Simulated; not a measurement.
# YbS (NiAs type): equation of state

One table from this session's results is given with a row withheld; the runs are named, their logs left out.

Program: an electronic-structure code. Level of theory: DFT PBE, scalar-relativistic, plane waves, PAW. These are calculated values, not measurements.

2 further runs of the same task are left out: 2 that didn't finish. Runs told in other sessions of the task aren't counted.

### Starting point

Symmetry: P6_3/mmc, No. 194, hexagonal system. Conventional cell: a = 3.916 Å, b = 3.916 Å, c = 6.810 Å, α = 90.00°, β = 90.00°, γ = 120.00°. Yb (site symmetry -3m) has 6 S at 2.83 Å in its first shell of neighbours. Around S (site symmetry -6m2) lie 6 Yb at 2.83 Å.

Structure file:

```
Yb S
1.0
     3.91596    0.00000    0.00000
    -1.95798    3.39132    0.00000
     0.00000    0.00000    6.81002
Yb S
2 2
Cartesian
  0.0000 0.0000 0.0000
  0.0000 0.0000 3.4050
  0.0000 2.2609 1.7025
  1.9580 1.1304 5.1075
```

An earlier run at PBE left this cell at 22.610 Å³/atom and 0.00 GPa (10×10×6 mesh).

Volume factors to run: 0.980, 1.020, 0.960, 1.040, 1.070, 1.100, 0.945.

The first run:

input.yaml reads:

```yaml
crystal:
  lattice:
    - [3.8896767493, 0.0, 0.0]
    - [-1.9448383746, 3.3685588774, 0.0]
    - [0.0, 0.0, 6.7643171347]
  atoms:
    - { symbol: Yb, position: [0.0, 0.0, 0.0] }
    - { symbol: Yb, position: [0.0, 0.0, 0.5] }
    - { symbol: S, position: [0.3333333333, 0.6666666667, 0.25] }
    - { symbol: S, position: [0.6666666667, 0.3333333333, 0.75] }
basis:
  ecutwfc: 420
  ecutrho_ratio: 4
kpoints:
  mp_grid: { grid: [10, 10, 6] }
hamiltonian:
  xc: pbe
scf:
  occupations: { method: gaussian, width: 0.05 }
output:
  forces: true
  stress: true
  eigenvalues: true
relax:
  f_tol: 0.01
  max_steps: 40
  cell: { stress_tol: 0.1, fix: [volume] }
```

Launch:

```sh
dft run input.yaml --threads 2 --pin off --max-ram 2662MiB --backend cpu --events-out ev --progress --plain --runs-dir out
```

Steps of the session up to this table: Scaling the volume by 0.980; Scaling the volume by 1.020; Scaling the volume by 0.960; Volume × 1.040; Volume × 1.070; Scaling the volume by 1.100; Volume × 0.945.

One table of the session follows, with a row left open; its other results are not shown here.

It belongs to the step «Energy and pressure against volume». 

```
volume (Å³/atom)  energy (meV/atom)  pressure (GPa)
          21.366              13.71            3.71
          21.705               7.05            2.59
          22.158                  ?               ?
          22.610               0.00            0.00
          23.062               1.56           -1.10
          23.514               6.07           -2.09
          24.192              17.69           -3.38
          24.871              34.39           -4.49
```

Q: Estimate the row for volume (Å³/atom) = 22.158 from the others.

Worked estimate for «energy (meV/atom)». A straight line through the neighbours (21.705, 7.05) and (22.610, 0.00) gives 7.05 + (0.00 − 7.05) × (22.158 − 21.705) / (22.610 − 21.705) = 3.52; a parabola fitted to 4 rows on both sides gives 1.74.

**Answer.** energy (meV/atom): 1.71; pressure (GPa): 1.22. In «energy (meV/atom)» the line misses by +1.81 and the parabola by +0.03.

Wall-clock times with 4 atoms in the input, where recorded: PBE fixed-volume relaxation (7 runs), 19 to 24 s each; PBE single point, 32 s. They ran on 2 threads of Arm Neoverse V2. Each time covers all that its run computed. The hosts were shared with other jobs. The program was a development build.
